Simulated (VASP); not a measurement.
# CeO (F-43m) in VASP: notebook

One crystal, CeO, is run at these levels: PBE+U; tasks: single point.

All numbers are computed with VASP 6.6.1; they aren't measurements. Logs are shortened: lines on timing, memory, paths and dates and some standing lists are left out, and cuts for length are marked.

### 1 The structure

It takes space group F-43m (No. 216, cubic). The conventional cell has a = 5.266 Å, b = 5.266 Å, c = 5.266 Å, α = 90.00°, β = 90.00°, γ = 90.00°. Ce (site symmetry -43m) has 4 O at 2.28 Å as nearest neighbours. O (site symmetry -43m) is surrounded by 4 Ce at 2.28 Å.

The cell comes from a database or a generator and needn't be the stable form of this composition.

### 2 Single point, PBE+U, collinear spin, random start

Contents of INCAR:

```
PREC     = Accurate       # precision mode
ENCUT    = 520            # plane-wave cutoff, eV
EDIFF    = 1E-7           # SCF threshold, eV
ISMEAR   = 0              # smearing method
SIGMA    = 0.05           # smearing width, eV
LREAL    = F              # projectors in reciprocal space
LASPH    = T              # aspherical terms in the spheres
NELM     = 100            # most SCF steps
ALGO     = Normal         # electronic algorithm
ISIF     = 2              # what is computed and relaxed
LWAVE    = F              # write WAVECAR
LCHARG   = T              # write CHGCAR
ISPIN    = 2              # spin polarisation
MAGMOM   = -0.43 0        # initial moments
LORBIT   = 11             # projections on sites
LMAXMIX  = 6              # l up to which the mixer works
LDAU     = T              # DFT+U
LDAUTYPE = 2            
LDAUL    = 3 -1           # shell
LDAUU    = 5 0            # U, eV
LDAUJ    = 0 0          
LDAUPRINT= 1            
GGA      = PE             # functional
LELF     = T              # ELF
LVHAR    = T            
NBANDS   = 20             # bands
```

Contents of KPOINTS:

```
Automatic mesh
0
Gamma
  6 6 6
```

Contents of POSCAR:

```
CeO
1.0
    0.0000000000      2.6331826700      2.6331826700
    2.6331826700      0.0000000000      2.6331826700
    2.6331826700      2.6331826700      0.0000000000
Ce O
1 1
Direct
    0.0000000000      0.0000000000      0.0000000000
    0.2500000000      0.2500000000      0.2500000000
```

Potentials or basis: VASP PAW PBE potentials, release 64 (Ce, O).

Command:

```console
$ cat potpaw_PBE.64/Ce/POTCAR potpaw_PBE.64/O/POTCAR > POTCAR
$ mpirun -np 1 vasp_std > vasp.out
```

OUTCAR:

```text
PREC = Accurate
   ENCUT = 520
   EDIFF = 1E-7
   ISMEAR = 0
   LREAL = F
   LASPH = T
   NELM = 100
   ISIF = 2
   ISPIN = 2
   LORBIT = 11
   GGA = PE

 ion  position               nearest neighbor table
   1  0.000  0.000  0.000-   2 2.28   2 2.28   2 2.28   2 2.28
   2  0.250  0.250  0.250-   1 2.28   1 2.28   1 2.28   1 2.28

  LATTYP: Found a face centered cubic cell.
 ALAT       =     5.2663653400

  Lattice vectors:

 A1 = (   0.0000000000,   2.6331826700,   2.6331826700)
 A2 = (   2.6331826700,   0.0000000000,   2.6331826700)
 A3 = (   2.6331826700,   2.6331826700,   0.0000000000)

Analysis of symmetry for initial positions (statically):
=====================================================================
 Subroutine PRICEL returns:
 Original cell was already a primitive cell.

 Routine SETGRP: Setting up the symmetry group for a
 face centered cubic supercell.

 Subroutine GETGRP returns: Found 24 space group operations
 (whereof 24 operations were pure point group operations)
 out of a pool of 48 trial point group operations.

The static configuration has the point symmetry T_d .

Analysis of symmetry for dynamics (positions and initial velocities):
=====================================================================
 Subroutine PRICEL returns:
 Original cell was already a primitive cell.

 Routine SETGRP: Setting up the symmetry group for a
 face centered cubic supercell.

 Subroutine GETGRP returns: Found 24 space group operations
 (whereof 24 operations were pure point group operations)
 out of a pool of 48 trial point group operations.

The dynamic configuration has the point symmetry T_d .

Analysis of structural, dynamic, and magnetic symmetry:
=====================================================================
 Subroutine PRICEL returns:
 Original cell was already a primitive cell.

 Routine SETGRP: Setting up the symmetry group for a
 face centered cubic supercell.

 Subroutine GETGRP returns: Found 24 space group operations
 (whereof 24 operations were pure point group operations)
 out of a pool of 48 trial point group operations.
[... 181 lines left out ...]
  o =  0.0216  v =  0.0000  0.0000  0.0000  0.0000  0.0000  0.0000  0.0000 -0.1272  0.0000 -0.0985 -0.0004  0.6044 -0.0000 -0.7803      0.0000  0.0000  0.0000  0.0000  0.0000  0.0000  0.0000  0.0000  0.0000  0.0000  0.0000  0.0000  0.0000  0.0000
  o =  0.0216  v =  0.0000  0.0000  0.0000  0.0000  0.0000  0.0000  0.0000  0.7803  0.0000  0.6044 -0.0003  0.0985 -0.0000 -0.1272      0.0000  0.0000  0.0000  0.0000  0.0000  0.0000  0.0000  0.0000  0.0000  0.0000  0.0000  0.0000  0.0000  0.0000
  o =  0.0285  v =  0.0000 -1.0000 -0.0000 -0.0000  0.0000  0.0000 -0.0000  0.0000  0.0000  0.0000  0.0000  0.0000  0.0000  0.0000      0.0000  0.0000  0.0000  0.0000  0.0000  0.0000  0.0000  0.0000  0.0000  0.0000  0.0000  0.0000  0.0000  0.0000
  o =  0.9323  v =  0.0000  0.0000  0.0000  0.0000  0.0000  0.0000  0.0000 -0.0000  1.0000  0.0000 -0.0000  0.0000  0.0000  0.0000      0.0000  0.0000  0.0000  0.0000  0.0000  0.0000  0.0000  0.0000  0.0000  0.0000  0.0000  0.0000  0.0000  0.0000

 number of electron      18.0000008 magnetization      -1.7651464

 Free energy of the ion-electron system (eV)
  ---------------------------------------------------
  ext. energy  EPLUGINS =         0.00000000
  ---------------------------------------------------
  free energy    TOTEN  =       -14.55206828 eV

  energy without entropy =      -14.54818315  energy(sigma->0) =      -14.55012571

 E-fermi :   9.0495     XC(G=0): -10.6600

 val. band max:        9.0418933219   @ k =   0.5000   0.0000   0.0000
 cond. band min:       9.0676218819   @ k =  -0.3333   0.1667   0.0000
 fundamental gap:      0.0257285599
 Fermi energy:         9.0495431429

 spin component 1

 k-point     1 :       0.0000    0.0000    0.0000
  band No.  band energies     occupation
      1     -26.1094      1.00000
      2     -11.0495      1.00000
      3      -8.3680      1.00000
      4      -8.3680      1.00000
      5      -8.3680      1.00000
      6       2.2018      1.00000
[... 344 lines left out ...]
      6       2.5464      1.00000
[... 12 lines left out ...]
     19      14.9595      0.00000
     20      16.1890      0.00000
 Fermi energy:         9.0495431429

 spin component 2

 k-point     1 :       0.0000    0.0000    0.0000
  band No.  band energies     occupation
      1     -26.7041      1.00000
      2     -11.1500      1.00000
      3      -8.9185      1.00000
      4      -8.9185      1.00000
      5      -8.9185      1.00000
      6       2.0695      1.00000
[... 357 lines left out ...]
     19      14.2918      0.00000
     20      15.5536      0.00000

------------------------ aborting loop because EDIFF is reached ----------------------------------------

  FORCE on cell =-STRESS in cart. coord.  units (eV):
  Direction    XX          YY          ZZ          XY          YZ          ZX
  --------------------------------------------------------------------------------------
  -------------------------------------------------------------------------------------
  Total        5.5251088      5.5251088      5.5251088      0.0000000     -0.0000000      0.0000000
  in kB      242.4255871    242.4255871    242.4255871      0.0000000     -0.0000000      0.0000000
  external PRESSURE =     242.4255871 kB  Pullay stress =       0.0000000 kB

 VOLUME and BASIS-vectors are now :
 -----------------------------------------------------------------------------
  energy-cutoff  :      520.00
  volume of cell :       36.52
      direct lattice vectors                 reciprocal lattice vectors
     0.000000000  2.633182670  2.633182670    -0.189884282  0.189884282  0.189884282
     2.633182670  0.000000000  2.633182670     0.189884282 -0.189884282  0.189884282
     2.633182670  2.633182670  0.000000000     0.189884282  0.189884282 -0.189884282

 POSITION                                       TOTAL-FORCE (eV/Angst)
 -----------------------------------------------------------------------------------
      0.00000      0.00000      0.00000        -0.000000      0.000000      0.000000
      1.31659      1.31659      1.31659         0.000000     -0.000000     -0.000000
 -----------------------------------------------------------------------------------
    total drift:                                0.000000      0.000000      0.000000

  FREE ENERGIE OF THE ION-ELECTRON SYSTEM (eV)
  ---------------------------------------------------
  free  energy   TOTEN  =       -14.5520682794 eV

  energy  without entropy=      -14.5481831502  energy(sigma->0) =      -14.55012571

 total charge

# of ion       s       p       d       f       tot
--------------------------------------------------
    1        2.063   5.737   0.971   1.103   9.875
    2        1.586   3.481   0.000   0.000   5.067
--------------------------------------------------
tot          3.649   9.218   0.971   1.103  14.941

 magnetization (x)

# of ion       s       p       d       f       tot
--------------------------------------------------
    1       -0.010  -0.032  -0.278  -0.949  -1.269
    2       -0.002   0.024   0.000   0.000   0.022
--------------------------------------------------
tot         -0.011  -0.008  -0.278  -0.949  -1.247
```

OSZICAR:

```text
N       E                     dE             d eps       ncg     rms          rms(c)
DAV:   1     0.172044469152E+03    0.17204E+03   -0.74444E+03  1328   0.110E+03
DAV:   2     0.416429370375E+01   -0.16788E+03   -0.13694E+03  1424   0.218E+02
DAV:   3    -0.164420386128E+02   -0.20606E+02   -0.20017E+02  1484   0.966E+01
[... 37 lines left out ...]
DAV:  41    -0.145519881836E+02   -0.29204E-04   -0.40109E-05  1712   0.339E-02    0.463E-02
DAV:  42    -0.145520284863E+02   -0.40303E-04   -0.39875E-05  1676   0.333E-02    0.628E-02
DAV:  43    -0.145520611862E+02   -0.32700E-04   -0.17971E-05  1752   0.224E-02    0.750E-02
DAV:  44    -0.145520682684E+02   -0.70822E-05   -0.16094E-06  2164   0.607E-03    0.777E-02
DAV:  45    -0.145520682794E+02   -0.10944E-07   -0.24432E-08  1076   0.866E-04
   1 F= -.14552068E+02 E0= -.14550126E+02  d E =-.388513E-02  mag=    -1.7676
```

Wall time 53 s (1 thread of Intel Xeon 6975P-C (Granite Rapids), shared host); peak memory 0.2 GiB.

What came out:

```
Free energy                                           : -14.5521 eV
Pressure                                              : 24.2 GPa
Band gap on the k mesh                                : none (metal or under the smearing width)
Net moment                                            : -1.77 μB per cell
Site moments                                          : Ce -1.27; O +0.02 μB
Valence electrons inside the program's atomic spheres : Ce 9.88; O 5.07
```

Eigenvalues of the final occupation matrices:
| site | spin | trace | eigenvalues |
| --- | --- | --- | --- |
| site 1 f | 1 | 0.08 | 0.01 0.01 0.01 0.01 0.01 0.01 0.03 |
| site 1 f | 2 | 1.03 | 0.01 0.01 0.01 0.02 0.02 0.02 0.93 |

Caveat: the magnetic or orbital state may not be the lowest; spin-orbit coupling is left out, which moves the levels of the heavy elements. The state reached can hang on the start; a lower one may exist.

[end of part 1 of 2]
